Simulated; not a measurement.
All numbers below come from DFT PBE, scalar-relativistic, plane waves, PAW, and for the lanthanide a 4f-in-core norm-conserving potential. Settings: cutoff 630 eV, Γ-centred meshes spaced at most about 0.3 Å⁻¹, and about 0.25 Å⁻¹ or finer for metals (2π included), Gaussian smearing. No spin polarisation in the final relaxations.

All energies are static (0 K, no zero-point motion). All come from trial cells, and lower structures may exist.

Task: Order these relaxed structures of DyBi by energy, lowest first, with the energy over the lowest of them.
A.

```
CELL_PARAMETERS angstrom
0.00000 3.16026 3.16026
3.16026 0.00000 3.16026
3.16026 3.16026 0.00000
ATOMIC_POSITIONS crystal
Dy 0.50000 0.50000 0.50000
Bi 0.00000 0.00000 0.00000
```

B.

```
CELL_PARAMETERS angstrom
3.88228 0.00000 0.00000
0.00000 3.88228 0.00000
0.00000 0.00000 3.88228
ATOMIC_POSITIONS crystal
Dy 0.50000 0.50000 0.50000
Bi 0.00000 0.00000 0.00000
```

C.

```
CELL_PARAMETERS angstrom
3.51244 0.00000 0.00000
-1.75622 3.04186 0.00000
0.00000 0.00000 6.29878
ATOMIC_POSITIONS crystal
Dy 0.00000 0.00000 0.00000
Bi 0.00000 0.00000 0.50000
```

Result: A (0 meV/atom), B (276 meV/atom), C (935 meV/atom). Forms: A rock salt type, Fm-3m; B caesium chloride type, Pm-3m; C P6/mmm. Counting all near atoms (those within 1.25 times the shortest distance at each site; a plus sign parts nearer from farther groups): A has Dy 6, Bi 6; B has Dy 8+6, Bi 8+6; C has Dy 2+6, Bi 2+6.

These runs have no spin–orbit coupling, which can matter for Bi. Cells relaxed within their symmetry can be saddle points. Some structure types and database cells were kept out of the candidates from the start, so a known form may be missing.

The lanthanide is trivalent by construction, without f bands, f moments or other valences.

Cost: 3 of the runs behind this (PBE cell relaxation; inputs of 2 atoms) needed 63 to 92 s of wall time each, on one thread of Intel Xeon at 2.7 GHz. Launch command: `dft run input.yaml --threads 1 --pin off --max-ram 2560MiB --backend cpu --events-out ev --progress --plain --runs-dir out`. The hosts were shared, and the program was a development build.
